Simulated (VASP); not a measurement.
# CsSnI₃: forms and broadenings of the independent-particle spectrum

CsSnI₃, Pm-3m (no. 221), 5 atoms in the cell. PBE, independent-particle dielectric function; PAW potentials Cs_sv, I, Sn_d (PBE set).

## Input

INCAR.step1:
```
PREC = Accurate
ENCUT = 280
ISMEAR = 0
SIGMA = 0.02
EDIFF = 1E-8
LASPH = True
KPAR = 4
LWAVE = False
LCHARG = False
LEPSILON = True
```

INCAR.step2, as INCAR.step1 but for:
```
- LWAVE = False
- LEPSILON = True
+ LWAVE = True
+ NBANDS = 78
```

INCAR.step3:
```
PREC = Accurate
ENCUT = 280
ISMEAR = 0
SIGMA = 0.02
EDIFF = 1E-7
LASPH = True
KPAR = 4
LWAVE = False
LCHARG = False
LOPTICS = True
NBANDS = 78
NEDOS = 2000
CSHIFT = 0.1
ALGO = None
NELM = 1
ISTART = 1
```

INCAR.step4, as INCAR.step3 but for:
```
+ LNABLA = True
```

INCAR.step5, as INCAR.step4 but for:
```
- LNABLA = True
+ LPEAD = True
+ IPEAD = 1
```

INCAR.step6, as INCAR.step5 but for:
```
- IPEAD = 1
+ IPEAD = 2
```

INCAR.step7 changes the same tag again: IPEAD = 4.

INCAR.step8, as INCAR.step7 but for:
```
- CSHIFT = 0.1
- LPEAD = True
- IPEAD = 4
+ CSHIFT = 0.03
```

INCAR.step9, as INCAR.step8 but for:
```
- CSHIFT = 0.03
+ CSHIFT = 0.2
```

INCAR.step10 changes the same tag again: CSHIFT = 0.05.

INCAR.step11, as INCAR.step10 but for:
```
- ISMEAR = 0
- CSHIFT = 0.05
+ ISMEAR = -5
+ CSHIFT = 0.1
```

INCAR.step12, as INCAR.step11 but for:
```
- ISMEAR = -5
- SIGMA = 0.02
+ ISMEAR = 0
+ SIGMA = 0.2
```

INCAR.step13, as INCAR.step12 but for:
```
- SIGMA = 0.2
+ SIGMA = 0.02
+ OMEGAMAX = 12
```

INCAR.step14, as INCAR.step13 but for:
```
- OMEGAMAX = 12
+ OMEGAMAX = 60
```

KPOINTS:
```
k-points
0
Gamma
  6 6 6
```

POSCAR:
```
CsSnI3
1.0
    6.2057000000      0.0000000000      0.0000000000
    0.0000000000      6.2057000000      0.0000000000
    0.0000000000      0.0000000000      6.2057000000
Cs I Sn
1 3 1
Direct
    0.0000000000      0.0000000000      0.0000000000
    0.5000000000      0.5000000000      0.0000000000
    0.5000000000      0.0000000000      0.5000000000
    0.0000000000      0.5000000000      0.5000000000
    0.5000000000      0.5000000000      0.5000000000
```

Commands (each step's output is kept before the next begins):
```
cat potpaw_PBE.64/Cs_sv/POTCAR potpaw_PBE.64/I/POTCAR potpaw_PBE.64/Sn_d/POTCAR > POTCAR
cp INCAR.step1 INCAR
mpirun -np 4 vasp_std > vasp.out
rm WAVECAR CHG
cp INCAR.step2 INCAR
mpirun -np 4 vasp_std > vasp.out
cp INCAR.step3 INCAR
mpirun -np 4 vasp_std > vasp.out
cp INCAR.step4 INCAR
mpirun -np 4 vasp_std > vasp.out
cp INCAR.step5 INCAR
mpirun -np 4 vasp_std > vasp.out
cp INCAR.step6 INCAR
mpirun -np 4 vasp_std > vasp.out
cp INCAR.step7 INCAR
mpirun -np 4 vasp_std > vasp.out
cp INCAR.step8 INCAR
mpirun -np 4 vasp_std > vasp.out
cp INCAR.step9 INCAR
mpirun -np 4 vasp_std > vasp.out
cp INCAR.step10 INCAR
mpirun -np 4 vasp_std > vasp.out
cp INCAR.step11 INCAR
mpirun -np 4 vasp_std > vasp.out
cp INCAR.step12 INCAR
mpirun -np 4 vasp_std > vasp.out
cp INCAR.step13 INCAR
mpirun -np 4 vasp_std > vasp.out
cp INCAR.step14 INCAR
mpirun -np 4 vasp_std > vasp.out
```

## Result

- Direct gap on the mesh (eV): 0.31
- Gap on the mesh (eV): 0.31
- Bands: 78

One ground state, settings moved in the last step alone:

| Settings | ε at zero frequency | Mean energy of the absorption, weighted by Im ε (eV) | Time (s) |
|---|---|---|---|
| longitudinal form, CSHIFT 0.1 | 27.91 | 4.08 | 5 |
| transversal form (LNABLA) | 28.22 | 4.15 | 5 |
| finite differences (LPEAD), order 1 | 7.92 | 5.51 | 7 |
| finite differences (LPEAD), order 2 | 8.73 | 5.31 | 9 |
| finite differences (LPEAD), order 4 | 9.13 | 5.24 | 17 |
| CSHIFT 0.2 | 24.16 | 4.24 | 8 |
| tetrahedron method | 13.91 | 4.39 | 7 |
| SIGMA 0.2 | 22.76 | 4.28 | 9 |
| OMEGAMAX 12, which cuts the spectrum short | 27.58 | 4.05 | 6 |
| OMEGAMAX 60 | 27.92 | 4.07 | 6 |

The mean energy covers the spectrum up to 12 eV.

On the same mesh, density-functional perturbation theory with local fields gives ε = 28.80.

Limits: Spin-orbit coupling is left out, which can matter with atoms this heavy; the forms differ widely, so ε isn't converged on this mesh.

VASP 6.6.1 took 305 s on 4 cores (Intel Xeon Platinum 8488C (Sapphire Rapids)), a shared host.
